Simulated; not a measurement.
This is a relaxation of cell and atoms with a PAW code on SnO as a honeycomb monolayer; the level of theory is HSE06. It starts from the r2SCAN minimum.

```yaml
crystal:
  lattice:
    - [3.3022416648, 0.0, 0.0]
    - [-1.6511208324, 2.8598251712, 0.0]
    - [0.0, 0.0, 25.8030314283]
  atoms:
    - { symbol: Sn, position: [0.3333333333, 0.6666666667, 0.2984929961] }
    - { symbol: O, position: [0.6666666667, 0.3333333333, 0.3370912393] }
  periodic: [true, true, false]
kpoints:
  mp_grid: { grid: [6, 6, 1] }
hamiltonian:
  xc: hse06
scf:
  occupations: { method: fermi_dirac, width: 0.02 }
relax:
  f_tol: 0.005
  cell: {}
output:
  write_density: true
  write_potential: true
  elf: true
  volumetric_format: npy
```

The trajectory has 4 recorded frames, each with fractional positions and then forces in eV/Å along x, y and z. The last, and any step after a large change of cell, is solved on a basis re-selected at its cell; pressure is positive in compression.

Step 1: energy 0.0 meV/atom from step 1, largest force component 0.192 eV/Å; a = 3.302 Å, b = 3.302 Å, c = 25.803 Å, α = 90.00°, β = 90.00°, γ = 120.00°
```
Sn 0.3333 0.6667 0.2985     0.000   0.000   0.192
O  0.6667 0.3333 0.3371     0.000   0.000  -0.192
```

Step 2: energy -0.5 meV/atom from step 1, largest force component 0.086 eV/Å; a = 3.310 Å, b = 3.310 Å, c = 25.803 Å, α = 90.00°, β = 90.00°, γ = 120.00°
```
Sn 0.3333 0.6667 0.2990     0.000   0.000  -0.086
O  0.6667 0.3333 0.3366     0.000   0.000   0.086
```

Step 3: energy -0.7 meV/atom from step 1, largest force component 0.001 eV/Å; a = 3.308 Å, b = 3.308 Å, c = 25.803 Å, α = 90.00°, β = 90.00°, γ = 120.00°
```
Sn 0.3333 0.6667 0.2988     0.000   0.000  -0.001
O  0.6667 0.3333 0.3367     0.000   0.000   0.001
```

Step 4: energy -0.8 meV/atom from step 1, largest force component 0.001 eV/Å; a = 3.308 Å, b = 3.308 Å, c = 25.803 Å, α = 90.00°, β = 90.00°, γ = 120.00°
```
Sn 0.3333 0.6667 0.2988     0.000   0.000  -0.001
O  0.6667 0.3333 0.3367     0.000   0.000   0.001
```

In 3 steps the area changed by +0.3 %; between the first SCF and the last, each on a basis chosen for its cell, the energy fell by 0.8 meV an atom. Final cell: in-plane lattice: a = 3.308 Å, b = 3.308 Å, γ = 120.0°; thickness between the outer nuclei 0.98 Å. Around Sn lie 3 O at 2.15 Å; around O lie 3 Sn at 2.15 Å.

Question: It ran on 1 × NVIDIA H100 80GB HBM3 with 2 threads of AMD EPYC 7R13 Processor (Zen 3), with other jobs on the host, load about 0.9 per core. About how long did it take, and how much host memory at the peak?

Answer: About 87 s, with a peak of 2.5 GiB.

The cell comes from a prototype generator: it can be a known phase or a hypothetical one. Spin polarisation is off.
